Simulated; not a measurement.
Cu Kα1 powder pattern (kinematic, no thermal factors).
2θ (°) (relative intensity): 34.61 (100, 1 1 1), 40.17 (27, 2 0 0), 58.12 (42, 2 2 0), 69.44 (34, 3 1 1), 73.00 (6, 2 2 2), 86.77 (6, 4 0 0)

The pattern is computed from a structure relaxed with DFT PBE+D3(BJ), scalar-relativistic, plane waves, PAW. No spin polarisation. Its elements are Cu, O.

Problem. Give the structure.

Solution. CuO.
Space group F-43m (No. 216). a = 4.486 Å, b = 4.486 Å, c = 4.486 Å, α = 90.00°, β = 90.00°, γ = 90.00°
```
atom  site  symmetry       x       y       z
  Cu    4b      -43m  0.5000  0.0000  0.0000
   O    4c      -43m  0.2500  0.2500  0.2500
```

A pattern alone doesn't exclude other cells with like lines; this is the one computed.

The cell was found from a structure generator's guess, not taken from experiment.

Cost: of two of the runs behind this (inputs of 2 atoms), the shorter took 55 s of wall time and the longer 84 s, on one thread of Arm Neoverse N1. The hosts were shared, so the times are rough. The program was a development build.
